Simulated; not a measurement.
**Ca2ZrN3: competing structures**

Theory: DFT PBE, scalar-relativistic, plane waves, PAW. All cells share a 420 eV cutoff and Γ-centred k meshes spaced at most about 0.3 Å⁻¹ (about 0.25 or finer for metals, 2π included). Spin is collinear in cells that carry moments; the others ran without spin or lost their moments.

Energies over the elements count from the elements' standard structures at the same level (N₂ as a molecule), with no fitted energy shifts.

All energies are static (0 K, no zero-point motion). Only the structures computed here compete, so a lower one can exist. A magnetic state wasn't ruled out in cells without spin, among them P-3m1, Cm, P-4m2, P-6m2, P6/mmm and others. The magnetic state reached may not be the lowest.

Invented guesses were relaxed alike, and ends that match in structure, energy and magnetic state were merged. ΔE counts from the first row. Coordination counts N atoms around Ca and Zr (those within 1.25 times the shortest such distance or 1.15 times the sum of covalent radii; a plus sign parts nearer from farther groups; the shortest distance is added where it is long for a bond; a slash parts the counts of unlike sites). The ends were matched against large subsets of the Crystallography Open Database and the Materials Project, so a missing match doesn't prove that a structure is unreported.

| # | reached from | type and space group | atoms | Å³/atom | coordination | ΔE (meV/atom) | gap on mesh (eV) | moments | in databases |
| --- | --- | --- | --- | --- | --- | --- | --- | --- | --- |
| 1 | random cell | P-3m1 (No. 164) | 6 | 14.0 | Ca 6, Zr 6 | 0 | 0.00 | none | no match |
| 2 | a relaxed cell, shaken at random and relaxed again | Cm (No. 8) | 6 | 16.3 | Ca 1+4/1+6, Zr 3 | 382 | 0.00 | none | no match |
| 3 | Hf2Sb3Pd type (P-4m2) | P-4m2 (No. 115) | 6 | 13.9 | Ca 4, Zr 4+4 | 614 | 0.00 | none | no match |
| 4 | Ce2Si3Ni type (P-6m2) | P-6m2 (No. 187) | 6 | 17.3 | Ca 6, Zr 3 | 1026 | 0.00 | none | no match |
| 5 | Er2Mg3Ru type (P4/mmm) | P4/mmm (No. 123) | 6 | 19.7 | Ca 5, Zr 2 | 1123 | 0.00 | parallel, 0.7 μB | no match |
| 6 | SmB2Rh3 type (P6/mmm) | P6/mmm (No. 191) | 6 | 16.0 | Ca 6, Zr 12 from 3.3 Å | 1819 | 0.00 | none | no match |
| 7 | random cell | P4/mmm (No. 123) | 6 | 24.7 | Ca 2/8+2 from 3.5 Å, Zr 2 | 2337 | 0.00 | none | no match |

The lowest: Space group P-3m1 (No. 164), trigonal, a = 3.352 Å, c = 8.665 Å. Ca is surrounded by 6 N at 2.44–2.56 Å, 9 Ca at 3.35–3.54 Å and 3 Zr at 3.44 Å; around Zr lie 6 N at 2.27 Å, 6 Zr at 3.35 Å and 6 Ca at 3.44 Å; N on a site of symmetry -3m is surrounded by 6 Ca at 2.44 Å; N on a site of symmetry 3m is surrounded by 3 Zr at 2.27 Å and 3 Ca at 2.56 Å. Its energy over the elements is −1.08 eV/atom. It lies below the elements, which doesn't yet make it stable against other compounds or structures. An observed structure of this formula, if there is one, may be missing.

```
CELL_PARAMETERS angstrom
3.35159 0.00000 0.00000
-1.67580 2.90257 0.00000
0.00000 0.00000 8.66546
ATOMIC_POSITIONS crystal
Ca 0.33333 0.66667 0.82891
Ca 0.66667 0.33333 0.17109
Zr 0.00000 0.00000 0.50000
N 0.00000 0.00000 0.00000
N 0.33333 0.66667 0.36374
N 0.66667 0.33333 0.63626
```

The second: Space group Cm (No. 8), monoclinic, a = 6.444 Å, b = 3.440 Å, c = 8.890 Å, β = 95.7°. Ca on its first site is surrounded by 1 N at 2.21 Å, 2 N at 2.46 Å, 2 N at 2.60 Å, 3 Ca at 3.43–3.44 Å, 1 N at 3.49 Å, 6 Ca at 3.65–3.82 Å, 3 Zr at 3.71–3.78 Å and 1 N at 3.82 Å; Ca on its second site is surrounded by 1 N at 2.19 Å, 2 N at 2.42 Å, 2 N at 2.56 Å, 2 N at 2.77 Å, 1 N at 3.14 Å, 3 Zr at 3.33–3.45 Å, 3 Ca at 3.43–3.44 Å and 1 N at 3.47 Å; Zr has 3 N at 2.17–2.21 Å, 3 Ca at 3.33–3.45 Å, 2 Zr at 3.44 Å, 4 Zr at 3.65 Å, 3 Ca at 3.71–3.78 Å and 1 N at 3.79 Å; N on its first site has 1 N at 1.28 Å, 1 Ca at 2.19 Å, 2 Ca at 2.42 Å and 2 Ca at 2.60 Å; 2 more sites not described. Counting N atoms around Ca and Zr, the first has Ca 6, Zr 6 and the second has Ca 1+4/1+6, Zr 3. The second holds N–N pairs (shortest 1.28 Å); in the first the shortest N–N distance is 3.05 Å. Shaken at random and relaxed again, row 4 falls into row 2, 0.64 eV/atom lower, so it is a saddle point or a shallow minimum. Cells without such a test can be saddle points.

```
CELL_PARAMETERS angstrom
3.22181 -1.72001 0.00000
3.22181 1.72001 0.00000
-0.87880 0.00000 8.84680
ATOMIC_POSITIONS crystal
Ca 0.20021 0.20021 0.65050
Ca 0.89947 0.89947 0.30965
Zr 0.55655 0.55655 0.00417
N 0.62096 0.62096 0.43246
N 0.24162 0.24162 0.08155
N 0.47583 0.47583 0.52167
```

Some candidate types were left out of the draw beforehand, so a known form may be missing.
